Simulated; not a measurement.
# Relaxing LaBi in the rocksalt type

First guess:

```yaml
crystal:
  lattice:
    - [0.00000, 3.21951, 3.21951]
    - [3.21951, 0.00000, 3.21951]
    - [3.21951, 3.21951, 0.00000]
  atoms:
    - { symbol: La, position: [0.00000, 0.00000, 0.00000] }
    - { symbol: Bi, position: [0.50000, 0.50000, 0.50000] }
```

Level of theory: DFT, PBE, PAW with the program's default frozen-core files, scalar-relativistic.

Cell and atoms relax within the symmetry of the start on a 11×11×11 k mesh with 0.05 eV Fermi–Dirac smearing.

The start is built from a prototype, known or not as a phase of this compound; the cutoff is 420 eV.

No spin–orbit coupling, which matters for the heavy atoms here.

(1) What is the pressure of the first guess?

(2) What does it relax to?

(3) How much energy does the relaxation release?

## Answers

(1) 5.96 GPa.

(2) a = 6.660 Å, b = 6.660 Å, c = 6.660 Å, α = 90.00°, β = 90.00°, γ = 90.00° (conventional cell), 36.92 Å³ per atom:
```cif
data_structure
_symmetry_space_group_name_H-M 'Fm-3m'
_symmetry_Int_Tables_number 225
_cell_length_a 6.6595
_cell_length_b 6.6595
_cell_length_c 6.6595
_cell_angle_alpha 90.000
_cell_angle_beta 90.000
_cell_angle_gamma 90.000
_cell_volume 295.34
loop_
_atom_site_label
_atom_site_type_symbol
_atom_site_symmetry_multiplicity
_atom_site_Wyckoff_symbol
_atom_site_fract_x
_atom_site_fract_y
_atom_site_fract_z
_atom_site_occupancy
La1 La 4 a 0.00000 0.00000 0.00000 1
Bi1 Bi 4 b 0.50000 0.00000 0.00000 1
```

(3) 61 meV/atom.

Run time: the run behind this (2 atoms in its input) needed 21 s (wall time) on one thread (processor not recorded). The program was a development build.
